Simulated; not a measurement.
Computed with DFT PBE, scalar-relativistic, plane waves, PAW. All cells share a 420 eV cutoff and Γ-centred k meshes spaced at most about 0.3 Å⁻¹ (about 0.25 or finer for metals, 2π included). No spin polarisation.

All energies are static (0 K, no zero-point motion).

Two relaxed structures of MgZn2TeS2:

A.

```
CELL_PARAMETERS angstrom
5.29931 0.00000 0.00000
0.00000 5.29931 0.00000
0.00000 0.00000 5.39587
ATOMIC_POSITIONS crystal
Mg 0.00000 0.00000 0.50000
Zn 0.50000 0.50000 0.74224
Zn 0.50000 0.50000 0.25776
Te 0.00000 0.00000 0.00000
S 0.50000 0.00000 0.00000
S 0.00000 0.50000 0.00000
```

B.

```
CELL_PARAMETERS angstrom
5.46873 0.00000 0.00000
0.00000 5.46873 0.00000
0.00000 0.00000 5.16419
ATOMIC_POSITIONS crystal
Mg 0.00000 0.00000 0.50000
Zn 0.00000 0.50000 0.50000
Zn 0.50000 0.00000 0.50000
Te 0.00000 0.00000 0.00000
S 0.50000 0.50000 0.80859
S 0.50000 0.50000 0.19141
```

Problem. Which placement of the atoms is lower in energy, and by how much?

Solution. A is lower, by 81 meV/atom. The two share one framework of sites and differ in which element sits where. A has space group P4/mmm (No. 123), 25.3 Å³/atom and no gap on its mesh; B has space group P4/mmm (No. 123), 25.7 Å³/atom and no gap. Counting S or Te atoms around Mg and Zn (for each partner element, those within 1.25 times its shortest distance or 1.15 times the sum of covalent radii, where it is the nearest in units of that sum or under 1.3; the shortest distance is added where it exceeds 1.18 times the sum of covalent radii), A has Mg 2, Zn 4 from 3.0 Å and B has Mg 2, Zn 4 from 3.2 Å. B holds S–S pairs (shortest 1.98 Å); in A the shortest S–S distance is 3.75 Å. Even the lower one lies +0.16 eV/atom against the reference forms of the elements (uncorrected), so neither is stable at this level. In A, Mg is surrounded by 2 Te at 2.70 Å; Zn is surrounded by 1 Zn at 2.61 Å, 1 Zn at 2.78 Å and 4 S at 2.99 Å; around Te lie 4 S at 2.65 Å and 2 Mg at 2.70 Å; around S lie 2 Te at 2.65 Å and 4 Zn at 2.99 Å. In B, Mg has 2 Te at 2.58 Å and 4 Zn at 2.73 Å; Zn has 2 Mg at 2.73 Å and 4 S at 3.16 Å; Te has 2 Mg at 2.58 Å; S is surrounded by 1 S at 1.98 Å and 4 Zn at 3.16 Å. Both come from invented guesses. The lowest form computed isn't among them: it has space group P-3m1 (No. 164), 19.5 Å³/atom and lies 0.81 eV/atom below the best shown.

These runs have no spin–orbit coupling, which can matter for Te.
